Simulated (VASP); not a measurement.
Wanted: the native input for a VASP 6.6.1 run.

* Task: single point
* Functional: LDA
* Potentials or basis: VASP PAW LDA potentials, release 64 (Si, H)
* Cutoff: 400 eV
* k mesh: 1 × 1 × 1
* Occupations: gaussian, width 0.05 eV
* Spin: no spin polarisation
* Further INCAR settings: LREAL = Auto; ALGO = Fast; EDIFF = 1e-07; NBANDS = 148; ISYM = 0

The structure of Si49H20 lies in POSCAR:

```
Si49H20                                 
1.0
    7.6805938572      7.6805938572      0.0000000000
   -7.6805938572      7.6805938572      0.0000000000
    0.0000000000      0.0000000000     23.4276500000
  Si              H             
    49    20
Selective dynamics
Direct
     0.6850347753211871    0.3150153620507258    0.4099212245049227   T   T   T
     0.8140879032177110    0.6823086125087277    0.4098382300703891   T   T   T
     0.0494575251793559    0.9506349023477090    0.4285077640363855   T   T   T
     0.3177084997107052    0.1859584836266453    0.4098259411213017   T   T   T
     0.9631238130968058    0.5402075739962406    0.4384004540630693   T   T   T
     0.2057059286441584    0.7942373151416487    0.4273986491909372   T   T   T
     0.4597996088514659    0.0369544983613372    0.4383288289052238   T   T   T
     0.5389886461796347    0.4610317332339369    0.4399435344686304   T   T   T
     0.8742940676429313    0.3902786179083638    0.3774047018451507   T   T   T
     0.8831998782677067    0.8717341930385263    0.3755857088897857   T   T   T
     0.1282945721532796    0.1168451462331367    0.3755792918191057   T   T   T
     0.3878951577929991    0.3768038259019415    0.3780237493416749   T   T   T
     0.1131141077713336    0.6304418437150039    0.3770923177776461   T   T   T
     0.3695882174013053    0.8867855053293532    0.3771076893167191   T   T   T
     0.6097478304385928    0.1257712083642060    0.3773671211172952   T   T   T
     0.6232438279305865    0.6121223210175204    0.3780194747794687   T   T   T
     0.9983259047588422    0.2521937242962217    0.3240126214479823   T   T   T
     0.0023398691174911    0.7497629710350041    0.3120342979164198   T   T   T
     0.2502720302381957    0.9976352078110540    0.3120542980561832   T   T   T
     0.4983655709383502    0.2511443861430550    0.3124586363502078   T   T   T
     0.2487772957848715    0.5012538653114448    0.3252071153485192   T   T   T
     0.4987969907284488    0.7512149379892529    0.3251942676933786   T   T   T
     0.7478451557486639    0.0016983246474418    0.3240102789338180   T   T   T
     0.7489135013979983    0.5016267192348364    0.3124670061406560   T   T   T
     0.8727097548743821    0.1273196906804029    0.2645109319328354   T   T   T
     0.8759723421339466    0.6250436082709732    0.2568148418738093   T   T   T
     0.1236767421996808    0.8763369750730197    0.2556440100232161   T   T   T
     0.3749596711044625    0.1240231953898556    0.2568229284339408   T   T   T
     0.1263147320229854    0.3746381011087764    0.2646403670638181   T   T   T
     0.3730421046711099    0.6269643136816555    0.2651562683753076   T   T   T
     0.6253900744570514    0.8737066722126064    0.2646390366951388   T   T   T
     0.6226138535246601    0.3774239285339028    0.2565868650495125   T   T   T
     0.7503273388271192    0.2496808706979278    0.2025659164868258   T   T   T
     0.7482702343063539    0.7518766274734250    0.2025704303669822   T   T   T
     0.9956412513304532    0.0043678352842831    0.2025008623360582   T   T   T
     0.2481261264791386    0.2517254105190558    0.2025729155474241   T   T   T
     0.0029478006266232    0.4973599072196831    0.2028077289613337   T   T   T
     0.2514418303885252    0.7485577246052693    0.2022933962644554   T   T   T
     0.5026418964912677    0.9970596787290652    0.2028091645486515   T   T   T
     0.4954363101666276    0.5045699992544034    0.2026981231222590   T   T   T
     0.8750000000000000    0.3750000000000000    0.1455075519999980   F   F   F
     0.8750000000000000    0.8750000000000000    0.1455075519999980   F   F   F
     0.1250000000000000    0.1250000000000000    0.1455075519999980   F   F   F
     0.3750000000000000    0.3750000000000000    0.1455075519999980   F   F   F
     0.1250000000000000    0.6250000000000000    0.1455075519999980   F   F   F
     0.3750000000000000    0.8750000000000000    0.1455075519999980   F   F   F
     0.6250000000000000    0.1250000000000000    0.1455075519999980   F   F   F
     0.6250000000000000    0.6250000000000000    0.1455075519999980   F   F   F
     0.2549961241253126    0.7446329117268577    0.5223659146352354   T   T   T
     0.9516281893000027    0.2983718106999973    0.1067115139999970   F   F   F
     0.7983718106999973    0.4516281893000027    0.1067115139999970   F   F   F
     0.9516281893000027    0.7983718106999973    0.1067115139999970   F   F   F
     0.7983718106999973    0.9516281893000027    0.1067115139999970   F   F   F
     0.2016281893000027    0.0483718106999973    0.1067115139999970   F   F   F
     0.0483718106999973    0.2016281893000027    0.1067115139999970   F   F   F
     0.4516281893000027    0.2983718106999973    0.1067115139999970   F   F   F
     0.2983718106999973    0.4516281893000027    0.1067115139999970   F   F   F
     0.2016281893000027    0.5483718106999973    0.1067115139999970   F   F   F
     0.0483718106999973    0.7016281893000027    0.1067115139999970   F   F   F
     0.4516281893000027    0.7983718106999973    0.1067115139999970   F   F   F
     0.2983718106999973    0.9516281893000027    0.1067115139999970   F   F   F
     0.7016281893000027    0.0483718106999973    0.1067115139999970   F   F   F
     0.5483718106999973    0.2016281893000027    0.1067115139999970   F   F   F
     0.7016281893000027    0.5483718106999973    0.1067115139999970   F   F   F
     0.5483718106999973    0.7016281893000027    0.1067115139999970   F   F   F
     0.3854520338611633    0.7799898940680036    0.5344089890010327   T   T   T
     0.1726160207692761    0.8119220591723437    0.5628562295548851   T   T   T
     0.2398751351932268    0.6092900076943980    0.5315903520260601   T   T   T
     0.0124541161723247    0.9876189226059359    0.4878090062739190   T   T   T
```

The cell was built by a generator and needn't be a form met in nature.

One way to write it, as run:

INCAR

```
PREC = Accurate
ENCUT = 400
EDIFF = 1E-7
ISMEAR = 0
SIGMA = 0.05
LREAL = Auto
LASPH = True
NELM = 60
ALGO = Fast
ISIF = 2
LWAVE = False
LCHARG = False
GGA = CA
NBANDS = 148
ISYM = 0
NCORE = 4
```

KPOINTS

```
regular mesh
0
Gamma
  1 1 1
```

Potentials or basis: VASP PAW LDA potentials, release 64 (Si, H).

Launch:

```console
$ cat potpaw_LDA.64/Si/POTCAR potpaw_LDA.64/H/POTCAR > POTCAR
$ mpirun -np 8 vasp_gam > vasp.out
```

Results of the run:

- Largest force: 0.386 eV/Å
- Band gap on the k mesh: 0.45 eV, direct

It took 75 s on 8 MPI ranks on Intel(R) Xeon(R) 6975P-C (Granite Rapids), with other jobs on the host, peak memory 0.28 GiB a rank.
